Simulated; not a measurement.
Theory: DFT PBE, scalar-relativistic, plane waves, PAW. All cells share a 420 eV cutoff and Γ-centred k meshes spaced at most about 0.3 Å⁻¹ (about 0.25 or finer for metals, 2π included). Spin is collinear.

Temperature and zero-point effects are left out.

Task: Which of these relaxed structures of ReGe₂S₄ is the lowest in energy?
A.
(parallel moments up to 1.1 μB)
```
Ge Re S
1.0
     3.84364   -5.19365    0.00000
     3.84364    5.19365    0.00000
     0.00000    0.00000    3.62085
Ge Re S
2 1 4
Cartesian
  1.9218 -2.5968 1.8104
  1.9218 2.5968 1.8104
  0.0000 0.0000 0.0000
  3.8436 2.7764 0.0000
  3.8436 -2.7764 0.0000
  1.6380 0.0000 1.8104
  6.0493 0.0000 1.8104
```

B.
(parallel moments up to 0.5 μB)
```
Ge Re S
1.0
     3.41111    0.00000    0.00000
    -1.70556    2.95411    0.00000
     0.00000    0.00000   18.56841
Ge Re S
2 1 4
Cartesian
  1.7056 0.9847 12.8758
  0.0000 1.9694 5.6926
  0.0000 0.0000 0.0000
  1.7056 0.9847 17.1627
  0.0000 1.9694 1.4057
  1.7056 0.9847 7.0731
  0.0000 1.9694 11.4953
```

Result: A. The other, B, lies 11 meV/atom higher. Forms: A Cmmm; B P-3m1. Counting S atoms around Ge and Re (those within 1.25 times the shortest such distance or 1.15 times the sum of covalent radii): A has Re 6, Ge 6; B has Re 6, Ge 3. Both come from invented guesses. The lowest form computed isn't among them: it has space group Amm2 (No. 38), 21.2 Å³/atom and lies 9 meV/atom below the best shown.

The k mesh leaves some 4 meV/atom of noise in the energy of each metallic cell. Weakly bound directions are ill-defined at this level, which has no dispersion term (P-3m1), and this can change margins and order among such cells. Spin–orbit coupling, which can matter for Re, is left out. Another magnetic order may lie lower. Cells relaxed within their symmetry can be saddle points. Some structure types and database cells were kept out of the candidates from the start, so a known form may be missing.
